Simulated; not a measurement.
Level of theory: DFT PBE, scalar-relativistic, plane waves, PAW. All cells share a 420 eV cutoff and Γ-centred k meshes spaced about 0.3 Å⁻¹ or finer (0.25 for metals, 2π included). No spin polarisation in the final relaxations.

All energies are static (0 K, no zero-point motion). All come from trial cells, and lower structures may exist.

Question: Which of these relaxed structures of Ca₂GeN₂ is the lowest in energy?
A.

```
Ca Ge N
1.0
    -1.77944    1.77944    6.25146
     1.77944   -1.77944    6.25146
     1.77944    1.77944   -6.25146
Ca Ge N
2 1 2
Direct
  0.65667 0.65667 0.00000
  0.34333 0.34333 0.00000
  0.00000 0.00000 0.00000
  0.85062 0.85062 0.00000
  0.14938 0.14938 0.00000
```

B.

```
Ca Ge N
1.0
    -1.59758    2.44149    4.85317
     1.59758   -2.44149    4.85317
     1.59758    2.44149   -4.85317
Ca Ge N
2 1 2
Direct
  0.33176 0.33176 0.00000
  0.66824 0.66824 0.00000
  0.00000 0.00000 0.00000
  0.14467 0.64467 0.50000
  0.85533 0.35533 0.50000
```

C.

```
Ca Ge N
1.0
    -1.78243    6.11858    1.86906
     1.78243   -6.11858    1.86906
     1.78243    6.11858   -1.86906
Ca Ge N
2 1 2
Cartesian
  0.0000 4.1739 0.0867
  0.0000 8.0632 0.0867
  0.0000 0.0000 0.4321
  1.7824 4.3363 1.7531
  1.7824 -4.3363 1.7531
```

D.

```
Ca Ge N
1.0
    -2.05147    2.45479    5.12020
     2.05147   -2.45479    5.12020
     2.05147    2.45479   -5.12020
Ca Ge N
2 1 2
Direct
  0.69485 0.19485 0.50000
  0.30515 0.80515 0.50000
  0.00000 0.00000 0.00000
  0.82119 0.82119 0.00000
  0.17881 0.17881 0.00000
```

Answer: C. It has space group Imm2 (No. 44); the next, A, with space group I4/mmm (No. 139), lies 30 meV/atom higher. Counting N atoms around Ca and Ge (those within 1.25 times the shortest such distance or 1.15 times the sum of covalent radii, 1.27 where that leaves under three; a plus sign parts nearer from farther groups), the lowest has Ca 3+2, Ge 2 and the next has Ca 5, Ge 2.

Cells relaxed within their symmetry can be saddle points; a later kick test found a lower structure for Ca2GeN2 Imm2 and Ca2GeN2 I4/mmm. The part of the Crystallography Open Database at hand lists Ca2GeN2 in space group No. 135, which no cell shown has. Some types were kept out of the candidates beforehand, so the set may lack a known form.

Cost: 8 of the runs behind this (inputs of 5 atoms; 1 unconverged or failed) lasted 5.1 s to 11 min of wall time each (median 45 s), on one thread of AMD EPYC 9R45 (Zen 5) or Arm Neoverse V2. Launch command: `dft run input.yaml --threads 1 --pin off --max-ram 2560MiB --backend cpu --events-out ev --progress --plain --runs-dir out`. The hosts were shared, so the times are rough. The program was a development build.
